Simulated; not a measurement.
The elements of this relaxed trial crystal are hidden behind letters.

```
lattice vectors (Å)
   3.2121    0.0000    0.0000
   0.0000    3.2121    0.0000
   0.0000    0.0000    9.5788
fractional positions
X 0.5000 0.0000 0.3890
X 0.0000 0.5000 0.1692
X 0.5000 0.0000 0.8308
X 0.0000 0.5000 0.6110
X 0.0000 0.0000 0.0000
Z 0.5000 0.5000 0.2778
Z 0.5000 0.5000 0.7222
Z 0.0000 0.0000 0.5000
```

Computed with an electronic-structure code, DFT PBE, scalar-relativistic, plane waves, PAW. Settings of the last relaxation (8-atom cell): 420 eV, 10×10×4 k points, Gaussian smearing of 0.10 eV, no spin polarisation.

| Property | Result |
| --- | --- |
| Space group | P-4m2 (No. 115) |
| Conventional cell | a = 3.212 Å, c = 9.579 Å |
| Volume per atom | 12.35 Å³ |
| Density | 2.96 g/cm³ |
| Formation energy | +0.09 eV/atom |
| Gap on the 10×10×4 mesh of the 8-atom cell | 0 eV (a metal) |

Energies are uncorrected and count from the elements' standard states at the same level.

Question: X is a p-block element of period 3 and Z is a p-block element of period 2. Which elements are they?

Answer: X = Si, Z = C, so the formula is Si5C3. Density times volume gives a mean mass of 2.96 × 12.35/1.6605 = 22.0 u per atom, and this set has 22.1 u. Around Si on a site of symmetry 2mm lie 4 C at 1.93 Å; Si on a second site of symmetry 2mm is surrounded by 2 C at 1.91 Å and 2 Si at 2.28 Å; C on a site of symmetry 2mm is surrounded by 4 Si at 1.91–1.93 Å; 2 more sites not described. Other sets within the hints have nearly the same mass, so mass alone doesn't settle it; this one was computed.

Symmetry constrained the relaxation, so the result can be a saddle point.

Wall times with 8 atoms in the input, where recorded: PBE single point (2 runs), 18 to 19 s each; PBE cell relaxation (3 runs), 20 s to 1.9 min each. They ran on one thread of Arm Neoverse V1. Launch command: `dft run input.yaml --threads 1 --pin off --max-ram 2560MiB --backend cpu --events-out ev --progress --plain --runs-dir out`. Each time covers all that its run computed. The hosts were shared, so the times are rough. The program was a development build.
